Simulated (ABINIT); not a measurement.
**TiAs in ABINIT: convergence with boxcutmin**

Input of the first run (boxcutmin 1.3); the others differ in this setting and in those tied to it:

Contents of run.abi:

```
# Pseudopotentials
pp_dirpath "./"
pseudos "Ti.GGA_PBE-JTH.xml, As.GGA_PBE-JTH_sp.xml"

# Structure
acell 7.7009275739 7.7009275739 7.7009275739
rprim
     0.0000000000     0.7071067812     0.7071067812
     0.7071067812     0.0000000000     0.7071067812
     0.7071067812     0.7071067812     0.0000000000
ntypat 2
znucl 22 33
natom 2
typat 1 2
xred
     0.0000000000     0.0000000000     0.0000000000
     0.7500000000     0.7500000000     0.7500000000

# Plane-wave basis
ecut 15.0
pawecutdg 30.0
pawxcdev 0

# k points
kptopt 1
ngkpt 8 8 8
nshiftk 1
shiftk 0.0 0.0 0.0

# Exchange and correlation
ixc -116133

# Bands and occupations
nband 13
occopt 7
tsmear 0.00183747

# SCF cycle
nstep 100
tolvrs 1.0e-9
boxcutmin 1.3

# Output
iomode 3
prtwf 0
prtden 0
prteig 0
prtebands 0
```

Potentials or basis: JTH PAW PBE v2.0 sp.

Run with:

```bash
$ abinit run.abi > log 2>&1
```

The cell was built by a generator and needn't be a form met in nature.

Hardware: 1 thread of AMD EPYC 9R45 96-Core Processor (Zen 5), on a shared host.

```csv
boxcutmin,"energy less the tightest run, at zero smearing (meV/atom)",pressure (GPa),SCF cycles,CPU time (s),peak memory (GiB)
1.3,-5.98,-2.43,11,6.5,0.09
1.5,1.20,-2.58,11,7.5,0.09
1.7,-0.49,-2.56,11,7.7,0.1
1.85,-0.49,-2.56,11,8.5,0.1
2,0.01,-2.62,11,9.8,0.11
2.3,-0.01,-2.62,12,11,0.11
2.7,0.00,-2.62,12,16,0.14
```

Against the tightest run, the energy stays within 1 meV/atom from 1.7 on; the pressure stays within 0.1 GPa from 1.5 on. The tightest run that finished is the yardstick and may itself not be fully converged.

Caveat, for the tightest run too: the PAW data sets were made with another functional, which shifts forces and pressure a little; this set keeps more shells in the core, which shifts pressures and gaps.
